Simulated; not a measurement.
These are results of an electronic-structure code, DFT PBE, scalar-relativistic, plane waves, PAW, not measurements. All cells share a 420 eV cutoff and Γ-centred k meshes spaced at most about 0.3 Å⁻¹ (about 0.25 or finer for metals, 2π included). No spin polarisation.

These are static total energies at zero pressure.

Question: Order these relaxed structures of Hf3SnSe8 by energy, lowest first, with the energy over the lowest of them.
A.

```xyz
12
Lattice="3.7973 0.0000 0.0000 -1.8986 3.2885 0.0000 0.0000 0.0000 28.1970" Properties=species:S:1:pos:R:3 pbc="T T T"
Hf    0.0000    0.0000   21.1771
Hf    0.0000    0.0000    0.0000
Hf    0.0000    0.0000    7.0199
Sn    0.0000    0.0000   14.0985
Se    0.0000    2.1924   22.7421
Se    0.0000    2.1924    1.5652
Se    0.0000    2.1924    8.5853
Se    0.0000    2.1924   15.7167
Se    1.8986    1.0962   26.6318
Se    1.8986    1.0962    5.4549
Se    1.8986    1.0962   12.4803
Se    1.8986    1.0962   19.6117
```

B.

```xyz
12
Lattice="7.6201 0.0000 0.0000 -3.8101 6.5992 0.0000 0.0000 0.0000 7.1478" Properties=species:S:1:pos:R:3 pbc="T T T"
Hf    3.8101    0.0000    0.0000
Hf    1.9050    3.2996    0.0000
Hf   -1.9050    3.2996    0.0000
Sn    0.0000    0.0000    0.0000
Se    3.8101    2.1997    1.5669
Se    1.8614    5.4742    1.5878
Se    0.0000    2.2501    1.5878
Se   -1.8614    5.4742    1.5878
Se    5.6715    1.1251    5.5600
Se    3.8101    4.3491    5.5600
Se    1.9487    1.1251    5.5600
Se    0.0000    4.3995    5.5809
```

Answer: A (0 meV/atom), B (36 meV/atom). Forms: A P-3m1; B P-3m1. Counting Se atoms around Hf and Sn (those within 1.25 times the shortest such distance or 1.15 times the sum of covalent radii, 1.27 where that leaves under three): A has Hf 6, Sn 6; B has Hf 6, Sn 6. Both come from invented guesses. Shaken at random and relaxed again, A came back.

No dispersion correction is applied, so the spacing and binding between layers, chains or molecules are poorly described (P-3m1 at 29.3 Å³/atom, P-3m1 at 30.0 Å³/atom), and this can change margins and order among such cells. Spin–orbit coupling, which can matter for Hf, is left out. Cells without such a test can be saddle points. Some types were kept out of the candidates beforehand, so the set may lack a known form.
